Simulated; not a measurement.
# FeN: equation of state

An exercise on one series of results from a longer session: the logs are not shown, and one member is left open.

Program: an electronic-structure code. Level of theory: DFT PBE, scalar-relativistic. These are calculated values, not measurements.

## Starting point

Symmetry: Fm-3m, No. 225, cubic system. Conventional cell: a = 4.030 Å, b = 4.030 Å, c = 4.030 Å, α = 90.00°, β = 90.00°, γ = 90.00°. Around Fe (site symmetry m-3m) lie 6 N at 2.01 Å. Around N (site symmetry m-3m) lie 6 Fe at 2.01 Å.

Structure file:

```cif
data_structure
_symmetry_space_group_name_H-M 'Fm-3m'
_symmetry_Int_Tables_number 225
_cell_length_a 4.0298
_cell_length_b 4.0298
_cell_length_c 4.0298
_cell_angle_alpha 90.000
_cell_angle_beta 90.000
_cell_angle_gamma 90.000
_cell_volume 65.44
loop_
_atom_site_label
_atom_site_type_symbol
_atom_site_symmetry_multiplicity
_atom_site_Wyckoff_symbol
_atom_site_fract_x
_atom_site_fract_y
_atom_site_fract_z
_atom_site_occupancy
Fe1 Fe 4 a 0.00000 0.00000 0.00000 1
N1 N 4 b 0.50000 0.00000 0.00000 1
```

The file gives the conventional cell by its symmetry; the runs use the cell typed in the input.

The structure (rocksalt type) was typed from a prototype and relaxed by PAW; whether it is the ground state wasn't tested.

Atoms are numbered in the order of the input: Fe1, N2.

The first run:

Contents of input.yaml:

```yaml
crystal:
  lattice:
    - [0.0, 1.9876677171, 1.9876677171]
    - [1.9876677171, 0.0, 1.9876677171]
    - [1.9876677171, 1.9876677171, 0.0]
  atoms:
    - { symbol: Fe, position: [0.0, 0.0, 0.0], spin: 3.0 }
    - { symbol: "N", position: [0.5, 0.5, 0.5] }
magnetization:
  spin_polarized: true
kpoints:
  mp_grid: { grid: [14, 14, 14] }
scf:
  occupations: { method: fermi_dirac, width: 0.05 }
hamiltonian:
  xc: pbe
  pseudopotentials: { kind: all_electron, lapw: { basis_error: 0.00025 } }
output:
  forces: true
  stress: true
  eigenvalues: true
```

Command:

```bash
> dft run input.yaml --threads 1 --pin off --max-ram 3072MiB --backend cpu --events-out ev --progress --plain --runs-dir out
```

Among the steps run: Volume × 0.96, LAPW; Volume × 0.96, PAW; Volume × 0.96, crystal datasets; Volume × 0.98, LAPW; Volume × 0.98, PAW; Volume × 1.02, LAPW; Volume × 1.02, PAW; Volume × 1.04, LAPW; Volume × 1.04, PAW; Volume × 1.04, crystal datasets.

One table of the session follows, with a row left open; its other results are not shown here.

It belongs to the step «The equation of state». 

| method | volume (Å³/atom) | pressure (GPa) | moment Fe1 (μB) | moment N2 (μB) |
| --- | --- | --- | --- | --- |
| LAPW | 7.853 | 10.12 | 1.38 | 0.11 |
| LAPW | 8.017 | 4.00 | 1.46 | 0.10 |
| LAPW | 8.180 | -0.18 | 1.63 | 0.10 |
| LAPW | 8.344 | 1.78 | 2.14 | 0.12 |
| LAPW | 8.507 | -2.16 | 2.25 | 0.11 |
| PAW | 7.853 | 10.17 | 1.30 | 0.10 |
| PAW | 8.017 | 4.14 | 1.38 | 0.10 |
| PAW | 8.180 | 0.03 | 1.54 | 0.10 |
| PAW | 8.344 | ? | ? | ? |
| PAW | 8.507 | -2.05 | 2.12 | 0.11 |
| crystal datasets | 7.853 | 10.12 | 1.30 | 0.11 |
| crystal datasets | 8.180 | -0.18 | 1.53 | 0.10 |
| crystal datasets | 8.507 | -2.16 | 2.12 | 0.11 |

Q: Estimate the row for PAW, 8.344 from the others.

The run gave: pressure (GPa): 1.94; moment Fe1 (μB): 2.02; moment N2 (μB): 0.12. In the column «pressure (GPa)» it lies between LAPW, 8.344 (1.78) and LAPW, 8.017 (4.00).

To keep in mind: Warnings in the runs' records: crystal datasets made.

Timing: 13 timed runs behind this (inputs of 2 atoms) needed 9.8 to 82 s of wall time each (median 40 s), on one thread (processor not recorded). The program was a development build.
